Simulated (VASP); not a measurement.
**AlP: single point with PBE**

AlP, a slab with vacuum:

```
CELL_PARAMETERS angstrom
3.84359 0.00000 0.00000
1.92074 3.32862 0.00000
0.00000 0.00000 23.13068
ATOMIC_POSITIONS crystal
Al 0.17502 0.06631 0.04706
Al 0.50961 0.45131 0.18386
Al 0.72214 0.82739 0.32313
Al 0.04232 0.15960 0.46982
P 0.47833 0.39601 0.07669
P 0.81883 0.80686 0.21724
P 0.04368 0.16281 0.35654
P 0.45175 0.46177 0.50677
```

The cell was built by a generator and needn't be a form met in nature.

- Program: VASP 6.6.1
- Task: single point
- Functional: PBE
- Potentials or basis: VASP PAW PBE potentials, release 64 (Al, P)
- Cutoff: 520 eV
- k mesh: 4 × 4 × 1
- Occupations: gaussian, width 0.1 eV
- Spin: no spin polarisation

The largest force is 2.870 eV/Å and the band gap on the k mesh is none (metal or under the smearing width).

Forces on the atoms (eV/Å):
```
Al  -1.413 -0.358  0.000
Al  -0.471  0.726 -0.003
Al  -0.270  0.016  0.168
Al   2.390 -1.313 -0.895
P    1.484  0.445  0.082
P    0.205 -0.770 -0.017
P    0.490 -0.077  0.401
P   -2.415  1.330  0.264
```

Levels at points of the mesh, in eV from the Fermi level:
```
           k point  band 12  band 13  band 14  band 15  band 16  band 17  band 18  band 19  band 20  band 21
(0.00, 0.00, 0.00)    -0.68    -0.56    -0.47    -0.10     0.35     0.77     1.52     2.41     2.89     3.16
(0.50, 0.00, 0.00)    -2.64    -1.68    -1.63    -0.54    -0.36     0.04     0.58     1.64     1.75     2.77
(0.00, 0.50, 0.00)    -2.42    -1.98    -1.59    -0.83    -0.30     0.04     0.64     1.80     1.98     2.73
(0.50, 0.50, 0.00)    -2.47    -2.02    -1.57    -0.90    -0.30    -0.11     0.88     1.77     1.83     2.70
```

It took 5.4 min on 1 thread of Intel(R) Xeon(R) Platinum 8375C CPU @ 2.90GHz (Ice Lake) (shared host), peak memory 0.39 GiB.

Caveat: the k mesh is coarse (spacing up to 0.47 Å⁻¹), so the values aren't converged.
